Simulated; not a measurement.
Charge transition levels of C started on a Pb site in rocksalt PbSe

Supercell of 64 atoms (a = 12.200 Å, b = 12.200 Å, c = 12.200 Å, α = 90.00°, β = 90.00°, γ = 90.00°), the single k point (¼, ¼, ¼) without its symmetry partners, the program with PAW and plane waves, without spin–orbit coupling. Each charge state was relaxed with PBEsol; other functionals are single points on PBEsol atoms; where several starts ran, each row takes the lowest. The valence top and gap of the host come from the perfect supercell at Γ, which can miss a band edge that doesn't fold there. Energies hold the monopole and alignment terms (assumed dielectric constant 210) and put the Fermi level at the host's valence top.

PBEsol (host gap 0.11 eV):

| charge | energy less that of q = +2 (eV) | moment (μB) | nearest atoms to the placed atom or the middle of the vacant sites (Å) |
| --- | --- | --- | --- |
| +2 | 0.000 | 0 (no spin) | Se 1.86, Se 1.87, Se 1.87, Pb 3.41, Pb 3.42, Pb 3.47 |
| 0 | 0.892 | 0 (no spin) | Se 2.07, Se 2.07, Se 2.08 |

(1) Where do the PBEsol transition levels lie? A level (q/q′) is [E(q′) − E(q)]/(q − q′).

HSE06 (host gap 0.71 eV):

```csv
charge,energy less that of q = +2 (eV),moment (μB),nearest atoms to the placed atom or the middle of the vacant sites (Å)
+2,0.000,0 (no spin),"Se 1.86, Se 1.87, Se 1.87, Pb 3.41, Pb 3.42, Pb 3.47"
0,1.404,0 (no spin),"Se 2.07, Se 2.07, Se 2.08"
```

(2) Where do the HSE06 transition levels lie? A level (q/q′) is [E(q′) − E(q)]/(q − q′).

r²SCAN (host gap 0.52 eV):

```
charge  energy less that of q = +2 (eV)  moment (μB)  nearest atoms to the placed atom or the middle of the vacant sites (Å)
    +2                            0.000  0 (no spin)                    Se 1.86, Se 1.87, Se 1.87, Pb 3.41, Pb 3.42, Pb 3.47
     0                            0.939  0 (no spin)                                               Se 2.07, Se 2.07, Se 2.08
```

(3) Where do the r²SCAN transition levels lie? A level (q/q′) is [E(q′) − E(q)]/(q − q′).

A level within a few tenths of an eV of an edge may be shallow, or near the edge only because that functional's gap is too small. A cell of this size at one k point can't place a shallow carrier.

Each state relaxed from few starts and may have missed a lower structure; the nearest atoms show where the structure changes with the charge.

PBEsol closes or nearly closes the host's gap, so its charge states and levels have no sound basis.

The alignment term reaches 0.44 eV here, and the levels are uncertain by a good part of that.

Spin–orbit coupling would shift the host's band edges by tenths of an eV or more.

A level outside the gap means that one of its two charge states isn't stable for a Fermi level in the gap, in this cell.

## Answers

(1) Among the charges computed, from the valence top: (+2/0) at 0.45 eV, above the gap, across charges that are missing here (it is a level only if those are never the lowest).

(2) Among the charges computed, from the valence top: (+2/0) at 0.70 eV, across charges that are missing here (it is a level only if those are never the lowest).

(3) Among the charges computed, from the valence top: (+2/0) at 0.47 eV, across charges that are missing here (it is a level only if those are never the lowest).

The clearest change is structural: the shortest C–Se distances grow from 1.86–1.87 Å in the +2 state to 2.07–2.08 Å in the neutral one. This suggests that the two added electrons stay largely on the defect, in a carbon lone pair with C–Se antibonding character, rather than in a host band. In oxidation-state terms, neutral carbon replacing Pb(II) would be C(II), and the +2 defect C(IV). Carbon gives up its valence s pair to bonding far more readily than lead, whose 6s pair is relativistically stabilised, so a tendency towards double donation is chemically reasonable.

The energies support this only tentatively. HSE06 and r²SCAN both put (+2/0) high in the gap, nominally favouring +2 over neutral for most Fermi levels there, but both levels lie too close to the conduction edge to establish a deep or a shallow donor. The large relaxation could favour two-electron transfer with negative-U behaviour, which only the energy of the +1 state could test.

Wall-clock times: PBEsol single point (5 runs), 1.6 to 36 s each on 2 to 8 threads, plus one NVIDIA GB300 or H100 GPU for 4 of the runs; r2SCAN single point (7 runs), 1.8 to 47 s each on 2 to 8 threads, plus one NVIDIA GB200 or GB300 or H100 GPU for 5 of the runs; PBEsol relaxation (2 runs, 64 atoms), 13 s each on one NVIDIA GB200 GPU, with 8 threads; HSE06 single point (7 runs), 6 s to 2.6 min each on 2 to 8 threads, plus one NVIDIA GB200 or GB300 or H100 GPU for 5 of the runs. They ran on 2 to 8 threads of various AMD EPYC, Arm Neoverse and Intel Xeon processors (where recorded), plus one NVIDIA GB200 or GB300 or H100 GPU for 16 of the runs. Launch command of the longest: `dft run in.yaml --threads 4 --pin off --max-ram 61750MiB --runs-dir r --events-out ev --progress --plain --backend cuda --devices 0, --max-vram 37GiB`. This isn't a like-for-like benchmark. Some machines were shared with other jobs. The program was a development build.
